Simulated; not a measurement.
input.yaml

```yaml
crystal:
  lattice:
    - [3.4685280138, 0.0, 0.0]
    - [-1.7342640069, 3.0038333737, 0.0]
    - [0.0, 0.0, 5.8111850198]
  atoms:
    - { symbol: Sb, position: [0.3333333333, 0.6666666667, 0.25] }
    - { symbol: Sb, position: [0.6666666667, 0.3333333333, 0.75] }
hamiltonian:
  xc: blyp
  pseudopotentials:
    kind: paw
    paw:
      Sb: "pseudopotentials/Sb.paw"
basis:
  ecutwfc: 420
  fft_grid_basis: typed
kpoints:
  mp_grid: { grid: [17, 17, 9], shift: [0, 0, 0] }
magnetization:
  spin_polarized: false
scf:
  occupations: { method: fermi_dirac, width: 0.1 }
```

Output

```
Engine: dft, aarch64-unknown-linux-gnu
Pseudopotentials: kind: paw
Pseudopotential: Sb, paw, valence charge 15, recommended cutoff 420 eV (normal) 
Functional definition: BLYP
  parameter beta = 0.0042
  parameter a = 0.04918
  parameter b = 0.132
  parameter c = 0.2533
  parameter d = 0.349
  exchange = b88_x(beta = beta)
  correlation = lyp_c(a = a, b = b, c = c, d = d)
Crystal: 2 atoms, lattice volume = 60.546 Å³
Basis set: ecut = 420 eV, 1153 PW (Γ), exchange–correlation on 48×48×80 points (8 copies of the dense FFT grid, shifted against one another)
Bands: 19, of which v1, the nominal top of the filled ones, is band 15 counted from 1 (14 counted from 0)
Symmetry: 24 space group operations
Space group: P63/mmc (ITA 194), of the structure as read, at distance tolerance 3.9e-5 Å
k-points: 165 of 2601
Non-local potential: Sb, projectors of the file, l = 0: 2, l = 1: 2, l = 2: 2, l = 3: 2
PAW form: soft (Blöchl's): semilocal exchange-correlation on the pseudo side does not see the compensation charge
PAW frozen core: Sb, regenerated for the run's functional, and the local potential with it (the file was generated under x = pbe(κ = 0.804, μ = 0.2195149727645171), c = pbe(β = 0.06672455060314922))
PAW one-centre angular grid: Sb, 590 points (default); XC on 64 Gauss nodes
Initial density: superposition of atomic densities (neutral atoms: chi_scale 0, normalization atom), corrected by the library's trained network
Initial wavefunctions: pseudopotential atomic-orbital guess
Functional: x = b88, c = lyp
SCF iter   1: F=—  HF=-13001.587927 eV  |F-HF|=—  |Δ(HF+E_count)|=         —  Δρ=6.91e-3  dr2=2.69e-2  ethr=1.77e-3  ⟨swp⟩=5.7  Hψ=15208  notcnv=0
SCF iter   2: F=—  HF=-13001.582170 eV  |F-HF|=—  |Δ(HF+E_count)|=   5.76e-3  Δρ=4.46e-3  dr2=1.22e-2  ethr=8.97e-5  ⟨swp⟩=1.6  Hψ=4575  notcnv=0
SCF iter   3: F=—  HF=-13001.579531 eV  |F-HF|=—  |Δ(HF+E_count)|=   2.64e-3  Δρ=1.02e-3  dr2=5.69e-4  ethr=4.08e-5  ⟨swp⟩=2.4  Hψ=3808  notcnv=0
SCF iter   4: F=—  HF=-13001.579483 eV  |F-HF|=—  |Δ(HF+E_count)|=   4.79e-5  Δρ=2.24e-4  dr2=3.87e-5  ethr=1.90e-6  ⟨swp⟩=2.0  Hψ=5592  notcnv=0
SCF iter   5: F=—  HF=-13001.579503 eV  |F-HF|=—  |Δ(HF+E_count)|=   2.02e-5  Δρ=1.30e-4  dr2=8.49e-6  ethr=1.29e-7  ⟨swp⟩=2.0  Hψ=3962  notcnv=0
SCF iter   6: F=—  HF=-13001.579503 eV  |F-HF|=—  |Δ(HF+E_count)|=   4.69e-7  Δρ=2.50e-5  dr2=5.10e-7  ethr=2.83e-8  ⟨swp⟩=2.0  Hψ=5603  notcnv=0
SCF iter   7: F=-13001.579504 eV  HF=-13001.579504 eV  |F-HF|=9.34e-9  |Δ(HF+E_count)|=   5.86e-7  Δρ=3.93e-6  dr2=9.62e-9  ethr=3.33e-10  ⟨swp⟩=3.0  Hψ=6795  notcnv=0
SCF 1 converged in 7 iterations: F = -13001.579504 eV  dr2 = 9.62e-9
SCF converged after 7 iterations
Free energy (F): -13001.579504 eV
Harris-Foulkes:  -13001.579504 eV  (|F-HF|=9.34e-9)
Internal energy: -13001.530799 eV  (E = F + TS)
E sigma→0 (E₀):  -13001.555152 eV
Entropy (-TS):   -0.048705 eV (-24.352 meV/atom)
Fermi energy:    10.317660 eV
--- Per-component energies (eV) ---
  E_band       = -325.257836
  E_kinetic    = 413.295814
  E_local      = -3053.021830  (includes V_loc(G=0)·N_el)
  E_nonlocal   = 715.284334
  E_hartree    = 1381.433493
  E_xc         = -272.504633
  E_vxc        = -186.120859  (∫ρ·V_xc dr)
  E_paw        = -9183.705473  (= ΣΔE_a)
  E_vpaw       = -977.561529  (= ΣTr[D̂ρ^β])
  E_aug_tail   = -0.000003  (compensation charges beyond the density's cutoff)
  E_ewald      = -3002.169867
  E_core_change = -0.142634  (= ΣΔE_core)
  E_smearing   = -0.048705  (= −TS)
  E_closure    = 0.000000  (closes the sum)
  Σ components = -13001.579504   (vs F -13001.579504, Δ=0.00e0)
```

Run time: the run behind this (2 atoms in its input) took 3.7 s on 2 threads of Arm Neoverse V1. The host was shared, and the program was a development build.
